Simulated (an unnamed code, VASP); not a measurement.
# Cr: VASP beside the unnamed code

Contents of INCAR:

```
ALGO = Normal
EDIFF = 1E-6
ENCUT = 520
GGA = RP
ISIF = 2
ISMEAR = -1
LASPH = T
LCHARG = F
LREAL = F
LWAVE = F
NBANDS = 12
NELM = 80
PREC = Accurate
SIGMA = 0.1
```

The input KPOINTS:

```
k-points
0
Gamma
  25 25 25
```

File POSCAR:

```
Cr
1.0
   -1.4147703629      1.4147703629      1.4147703629
    1.4147703629     -1.4147703629      1.4147703629
    1.4147703629      1.4147703629     -1.4147703629
Cr
1
Direct
    0.0000000000      0.0000000000      0.0000000000
```

Input for the unnamed code:

```yaml
crystal:
  lattice:
    - [-1.4147703629, 1.4147703629, 1.4147703629]
    - [1.4147703629, -1.4147703629, 1.4147703629]
    - [1.4147703629, 1.4147703629, -1.4147703629]
  atoms:
    - { symbol: Cr, position: [0.0, 0.0, 0.0] }
hamiltonian:
  xc: rpbe
  pseudopotentials:
    kind: paw
    paw:
      Cr: "pseudopotentials/Cr.paw"
basis:
  ecutwfc: 420
  fft_grid_basis: typed
kpoints:
  mp_grid: { grid: [25, 25, 25], shift: [0, 0, 0] }
magnetization:
  spin_polarized: false
scf:
  occupations: { method: fermi_dirac, width: 0.1 }
output:
  stress: true
```

Alike in both runs: task single point; functional RPBE; k mesh 25 × 25 × 25; occupations fermi-dirac, width 0.1 eV; no spin polarisation.

|  | VASP | unnamed code |
| --- | --- | --- |
| version | VASP 6.6.1 | unnamed code |
| potentials or method | VASP PAW PBE potentials, release 64 (Cr_pv) | plane waves (420 eV) with PAW, scalar-relativistic |
| plane-wave cutoff (eV) | 520 | 420 |
| valence electrons in the cell | 12 | 14 |

|  | VASP | unnamed code | unnamed code less VASP |
| --- | --- | --- | --- |
| pressure (GPa) | 10.3 | 10.8 | +0.49 |

The functional is the same, so the differences come from potentials, cutoffs and numerics. The two sets of potentials don't hold the same shells in valence.

Caveats: the PAW data sets were made with another functional, which shifts forces and pressure a little (VASP); the run has no spin polarisation. Spin polarisation is off, so any magnetic state and its effect on volume and gap are missing.
